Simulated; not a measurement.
**Kick test of a cell of Mo2C**

It was reached by relaxing an invented guess, and it needn't be the stable form of this composition.

Computed with an electronic-structure code, DFT PBE, scalar-relativistic, plane waves, PAW. Settings: cutoff 420 eV, Γ-centred mesh 16×16×10 on the computed 3-atom cell, Gaussian smearing of 0.10 eV; no spin polarisation.

The cell below (3 atoms, space group P4/mmm (No. 123)) is relaxed within its symmetry.

```
Mo C
1.0
     2.76136    0.00000    0.00000
     0.00000    2.76136    0.00000
     0.00000    0.00000    5.03070
Mo C
2 1
Cartesian
  1.3807 1.3807 1.2550
  1.3807 1.3807 3.7757
  0.0000 0.0000 0.0000
```

For the test a repeat of it with 6 atoms (edges 2.76, 2.76, 10.06 Å) was strained at random (σ = 1.5 % a component), the atoms were moved at random (σ = 0.10 Å), and all was relaxed again on a coarse 8×8×2 mesh (in the run’s order of axes) with 0.20 eV smearing, with no symmetry imposed.

Q: Does it come back?

A: It doesn't return. The energy falls by 325 meV/atom on that mesh, the volume changes by -5.1 %, and the end has space group I4/mmm (No. 139) at a loose tolerance. Relaxed again on a 24×24×24 mesh with 0.10 eV smearing, the new structure lies 325 meV/atom below the first (mesh in the axes of the run's cell; the cell below is made exact in the group named). Space group I4/mmm (No. 139), tetragonal, a = 2.749 Å, c = 9.613 Å. Mo has 4 C at 2.32 Å, 1 Mo at 2.53 Å, 4 Mo at 2.75 Å and 4 Mo at 2.99 Å; around C lie 8 Mo at 2.32 Å and 4 C at 2.75 Å.

```cif
data_structure
_symmetry_space_group_name_H-M 'I4/mmm'
_symmetry_Int_Tables_number 139
_cell_length_a 2.7488
_cell_length_b 2.7488
_cell_length_c 9.6133
_cell_angle_alpha 90.000
_cell_angle_beta 90.000
_cell_angle_gamma 90.000
_cell_volume 72.64
loop_
_atom_site_label
_atom_site_type_symbol
_atom_site_symmetry_multiplicity
_atom_site_Wyckoff_symbol
_atom_site_fract_x
_atom_site_fract_y
_atom_site_fract_z
_atom_site_occupancy
Mo1 Mo 4 e 0.50000 0.50000 0.13150 1
C1 C 2 a 0.00000 0.00000 0.00000 1
```

Wall times, where recorded: PBE single point (6 atoms), 2.3 s; PBE cell relaxation (3 runs, 3 to 6 atoms), 31 s to 3.2 min each. They ran on one thread of Intel Xeon 6975P-C (Granite Rapids). Launch command: `dft run input.yaml --threads 1 --pin off --max-ram 2560MiB --backend cpu --events-out ev --progress --plain --runs-dir out`. Each time covers all that its run computed. The hosts were shared, and the program was a development build.
